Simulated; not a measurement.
The calculation used DFT PBE, scalar-relativistic, plane waves, PAW. All cells share a 420 eV cutoff and Γ-centred k meshes spaced at most about 0.3 Å⁻¹ (about 0.25 or finer for metals, 2π included). No spin polarisation.

Each guess is relaxed in cell and atoms at zero pressure, on a coarse mesh first where it starts far from rest and then on a converged one. The steps can't lower the symmetry of the start, but it can rise. Energies are static (0 K, no zero-point motion).

Two unrelaxed guesses for MgTe₂:

A.

```yaml
crystal:
  lattice:
    - [5.71994, 0.00000, 0.00000]
    - [0.00000, 5.71994, 0.00000]
    - [0.00000, 0.00000, 5.22670]
  atoms:
    - { symbol: Mg, position: [0.00000, 0.00000, 0.50000] }
    - { symbol: Mg, position: [0.50000, 0.50000, 0.50000] }
    - { symbol: Te, position: [0.27145, 0.77145, 0.00000] }
    - { symbol: Te, position: [0.72855, 0.22855, 0.00000] }
    - { symbol: Te, position: [0.22855, 0.27145, 0.00000] }
    - { symbol: Te, position: [0.77145, 0.72855, 0.00000] }
```

B.

```yaml
crystal:
  lattice:
    - [6.25160, 0.00000, 0.00000]
    - [-3.12580, 5.41405, 0.00000]
    - [0.00000, 0.00000, 4.94852]
  atoms:
    - { symbol: Mg, position: [0.33333, 0.66667, 0.50000] }
    - { symbol: Mg, position: [0.66667, 0.33333, 0.50000] }
    - { symbol: Te, position: [0.59834, 0.00000, 0.00000] }
    - { symbol: Te, position: [0.00000, 0.59834, 0.00000] }
    - { symbol: Te, position: [0.40166, 0.40166, 0.00000] }
    - { symbol: Te, position: [0.00000, 0.00000, 0.00000] }
```

Task: Do they relax into the same structure? If not, which is lower?

Result: No. B ends lower, by 48 meV/atom. A: P4/mbm at 28.5 Å³/atom → P4/mmm at 30.6 Å³/atom; B: P-62m at 27.9 Å³/atom → P-62m at 32.5 Å³/atom. Counting Te atoms around Mg (those within 1.25 times the shortest such distance or 1.15 times the sum of covalent radii), the end of A has Mg 8 and the end of B has Mg 6. The end of B holds Te–Te units of three or more atoms (shortest 2.98 Å); in the end of A the shortest Te–Te distance is 3.31 Å, near bonding range too. End of A. Conventional cell: a = 4.687 Å, c = 4.173 Å. Mg is surrounded by 8 Te at 3.14 Å; Te is surrounded by 4 Mg at 3.14 Å and 4 Te at 3.31 Å. End of B. Conventional cell: a = 7.451 Å, c = 4.059 Å. Mg has 6 Te at 3.05 Å; Te on a site of symmetry m2m is surrounded by 1 Te at 2.98 Å and 4 Mg at 3.05 Å; Te on a site of symmetry -62m is surrounded by 3 Te at 2.98 Å.

Ends held by symmetry can be saddle points. Neither end is the lowest form computed: that has the pyrite type, space group Pa-3 (No. 205), is reached from a cell as deposited in COD and lies 264 meV/atom below the better end. Spin–orbit coupling, which can matter for Te, is left out. Some structure types and database cells were kept out of the candidates from the start, so a known form may be missing.
